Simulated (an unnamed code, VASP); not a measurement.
# AlB63N64 (Al_B) in two plane-wave programs, part 2 of 2

Wanted: the spread between two codes on one cell, functional and k mesh. Of the first pair: The structure shown is the start of the unnamed-code relaxation below; VASP solves that cell, so the two are compared at the walk's first step.

VASP 6.6.1 and the unnamed code.

So far. Step 3 (VASP: single point, r2SCAN, start cell, pair 1): The run ends at a pressure of 7.32 GPa, with forces up to 15 eV/Å.

## Step 6: VASP: single point, r2SCAN, relaxed atoms in a fixed cell, pair 2

Level of this step: r2SCAN, spin-polarised from a ferromagnetic start; plane waves and PAW (B, N, Al) (VASP).

The same cell, functional and mesh now go to VASP, with its own data sets.

The input, INCAR:

```
SYSTEM = AlB63N64
PREC = Accurate
ENCUT = 580
EDIFF = 1E-06
NELM = 200
ISMEAR = 0
SIGMA = 0.01
LREAL = Auto
ALGO = Normal
METAGGA = R2SCAN
LASPH = .TRUE.
NELECT = 511
NBANDS = 345
ISPIN = 2
MAGMOM = -0 -0 0 -0 -0 -0 -0 -0 -0 -0 -0 -0 -0 -0 -0 -0 -0 -0 -0 -0 -0 -0 -0 -0 -0 -0 -0 -0 -0 0 0 -0 0 -0 0 -0 -0 -0 0 0 -0 -0 -0 -0 0 0 -0 -0 -0 -0 -0 -0 -0 0 -0 -0 -0 -0 -0 -0 -0 -0 -0 0.01 0.01 0.01 0.01 0.01 0.01 0.01 0.01 0.01 0.01 0.01 0.01 0.01 0.01 0.02 0.01 0.01 0.01 0.01 0.01 0.01 0.01 0.01 0.01 0.01 0.01 0.01 0.01 0.01 0.01 0.01 0.01 0.01 0.01 0.02 0.02 0.01 0.01 0.02 0.01 0.01 0.01 0.01 0.01 0.01 0.01 0.01 0.01 0.01 0.01 0.02 0.01 0.01 0.01 0.01 0.01 0.01 0.01 0.01 0.01 0.01 0.01 0.01 0.01 0
LORBIT = 11
LWAVE = .FALSE.
LCHARG = .FALSE.
ISIF = 2
ISYM = 0
NUPDOWN = 1
GGA_COMPAT = .FALSE.
LMIXTAU = .TRUE.
```

The input, POSCAR:

```
AlB63N64
1.0
    0.0000000000      7.2177244400      7.2177244400
    7.2177244400      0.0000000000      7.2177244400
    7.2177244400      7.2177244400      0.0000000000
B N Al
63 64 1
Direct
    0.0000888070      0.0004015938      0.9995104697
    0.0001489109      0.0004445100      0.2494271347
[... 21 atom lines left out ...]
    0.2499267962      0.2502492596      0.7496650065
[... 2 atom lines left out ...]
    0.2448188073      0.5017557452      0.5006613695
    0.2447417977      0.5017821871      0.7522162535
[... 1 atom line left out ...]
    0.2499342439      0.7505750508      0.2493473742
    0.2451475676      0.7531567974      0.5005763892
    0.2499429275      0.7505537750      0.7496339596
[... 6 atom lines left out ...]
    0.5012828896      0.2452860080      0.5006274605
    0.5012556322      0.2453454055      0.7523537122
[... 1 atom line left out ...]
    0.5012907703      0.5017534237      0.2442290006
    0.5014115127      0.5017169511      0.7522017269
[... 1 atom line left out ...]
    0.5012323742      0.7531016961      0.2445045442
    0.5013743849      0.7530025603      0.5007659682
[... 6 atom lines left out ...]
    0.7502647563      0.2502519153      0.2493330176
    0.7529709207      0.2454253303      0.5005769297
    0.7502961453      0.2501851843      0.7496894221
[... 1 atom line left out ...]
    0.7527797134      0.5017782674      0.2441733840
    0.7527838002      0.5017166692      0.5007977414
[... 2 atom lines left out ...]
    0.7502315970      0.7505305934      0.2493595344
[... 12 atom lines left out ...]
    0.0600665800      0.5623008583      0.5624227898
    0.0600698317      0.5623180939      0.8148445805
[... 2 atom lines left out ...]
    0.0601644266      0.8146180238      0.5624422564
[... 7 atom lines left out ...]
    0.3125912433      0.3119701276      0.5626743523
    0.3125933558      0.3120057170      0.8124020987
[... 1 atom line left out ...]
    0.3125422573      0.5626045951      0.3121336908
    0.2908367796      0.5694767213      0.5696190905
    0.3125542582      0.5626091024      0.8123616558
[... 1 atom line left out ...]
    0.3125597096      0.8123657097      0.3121301722
    0.3125705454      0.8123731069      0.5626212963
[... 4 atom lines left out ...]
    0.5629648238      0.0594835232      0.8147387773
[... 1 atom line left out ...]
    0.5631217216      0.3119557181      0.3121688122
    0.5701483714      0.2901568478      0.5696623207
    0.5631215330      0.3119732386      0.8124432379
    0.5628445109      0.5622853292      0.0596613626
    0.5700356173      0.5694406729      0.2904834757
    0.5701074832      0.5694740604      0.5696607818
    0.5628613792      0.5622931135      0.8148136643
    0.5628820121      0.8146188235      0.0597355323
    0.5630933819      0.8123527722      0.3121266995
    0.5628748405      0.8146636435      0.5624264052
[... 6 atom lines left out ...]
    0.8128740656      0.3119911686      0.3121521919
    0.8129179946      0.3119760346      0.5626504250
[... 1 atom line left out ...]
    0.8152874074      0.5623056592      0.0596469947
    0.8128186092      0.5626096452      0.3121091170
    0.8152452740      0.5622946557      0.5624238095
[... 5 atom lines left out ...]
    0.5001052456      0.5001002843      0.4996673326
```

The input, KPOINTS:

```
Points of the shifted mesh
1
Reciprocal
 0.2500000000  0.2500000000  0.2500000000 1
```

Potentials, in the order of the species: B, N and Al (PBE family, release 64).

Run with:

```
$ export OMP_NUM_THREADS=3
$ mpirun -np 1 vasp_std
```

Output:

```text
[banner, memory and clock lines left out]
running    1 mpi-ranks, on    1 nodes
[...]
Offloading initialized ...    1 GPUs detected
[...]
[... a notice as in an earlier step ...]

 LDA part: xc-table for (None), standard interpolation
 POSCAR, INCAR and KPOINTS ok, starting setup
[...]
entering main loop
       N       E                     dE             d eps       ncg     rms          rms(c)
DAV:   1     0.230498539860E+04    0.23050E+04   -0.30022E+05  1380   0.164E+03
DAV:   2    -0.124560789535E+04   -0.35506E+04   -0.33985E+04  1686   0.379E+02
DAV:   3    -0.143444283695E+04   -0.18883E+03   -0.18728E+03  1720   0.900E+01
DAV:   4    -0.143722355685E+04   -0.27807E+01   -0.27709E+01  1688   0.108E+01
DAV:   5    -0.143727762108E+04   -0.54064E-01   -0.53970E-01  1696   0.129E+00BRMIX: very serious problems
 the old and the new charge density differ
 old charge density:   512.00000 new  510.99999
    0.538E+01
DAV:   6    -0.122929198576E+04    0.20799E+03   -0.11209E+02  1592   0.169E+01    0.284E+01
DAV:   7    -0.122920885525E+04    0.83131E-01   -0.23345E+01  1672   0.905E+00    0.151E+01
DAV:   8    -0.122916982291E+04    0.39032E-01   -0.31622E+00  1600   0.329E+00    0.219E+00
DAV:   9    -0.122908457305E+04    0.85250E-01   -0.47674E-01  1640   0.154E+00    0.737E-01
[...]
DAV:  15    -0.122909192121E+04   -0.29097E-05   -0.71677E-06  1640   0.570E-03    0.857E-03
DAV:  16    -0.122909192265E+04   -0.14408E-05   -0.14097E-06   944   0.250E-03    0.350E-03
DAV:  17    -0.122909192279E+04   -0.13757E-06   -0.32405E-07   936   0.126E-03
   1 F= -.12290919E+04 E0= -.12290919E+04  d E =-.251615E-16  mag=     1.0000
```

Parts of OUTCAR (step 6):

```text
 magnetization (x)
# of ion       s       p       d       tot
------------------------------------------
    1       -0.001  -0.000   0.000  -0.001
    2       -0.001  -0.000   0.000  -0.001
    3       -0.001   0.001   0.000   0.000
    4       -0.001  -0.000   0.000  -0.001
    5       -0.001  -0.000   0.000  -0.001
    6       -0.001  -0.000   0.000  -0.001
[...]
126        0.001   0.015   0.000   0.016
  127        0.001   0.015   0.000   0.015
  128       -0.000   0.001   0.000   0.001
--------------------------------------------------
tot         -0.009   0.859   0.000   0.849
```

The run ends at a pressure of 3.58 GPa, with forces up to 0.041 eV/Å.

## Step 7: Differences

Both answers:

```tsv
quantity	unnamed code	VASP	difference
total moment, fixed by the input (μB)	1.00	1.00	0.00
```

The largest component of a force difference here is 18 meV/Å. The cell carries a charge of +1 e against a uniform background, so its pressure also hangs on how the neutralising background is counted, and in a defect's cell a gap may be the spacing between its levels.

## Step 8: What came out

```yaml
r_m_s_force_difference_single_point_r2scan_start_cell_pair_1: 1.7 % of the r.m.s. force
difference_in_total_moment_fixed_by_the_input_single_point_r2scan_relaxed_atoms_in_a_fixed_cell_pair_2: 0 μB
```

**Reading.** The r.m.s. force difference is 1.7 % of the r.m.s. force (single point, r2SCAN, start cell, pair 1), within the 3 % picked in this series as the mark of a large difference. Such differences can come from data sets, numerical settings and the points named under the comparisons, not from the functional's error against experiment.

[Lines on the potential files, build, host, timing and source positions are cut from VASP's logs without a mark.]

[Logs are printed without paths, hosts, clocks, repeated set-up lines and the standing remarks that a program may print on its own settings, such as how far it seeks lower states.]

[Hosts, paths, dates, database ids (printed as entryN), source tags and the programs' standing remarks are cut or masked in the printed files.]

[VASP runs that did not converge can be left out without a line of their own.]
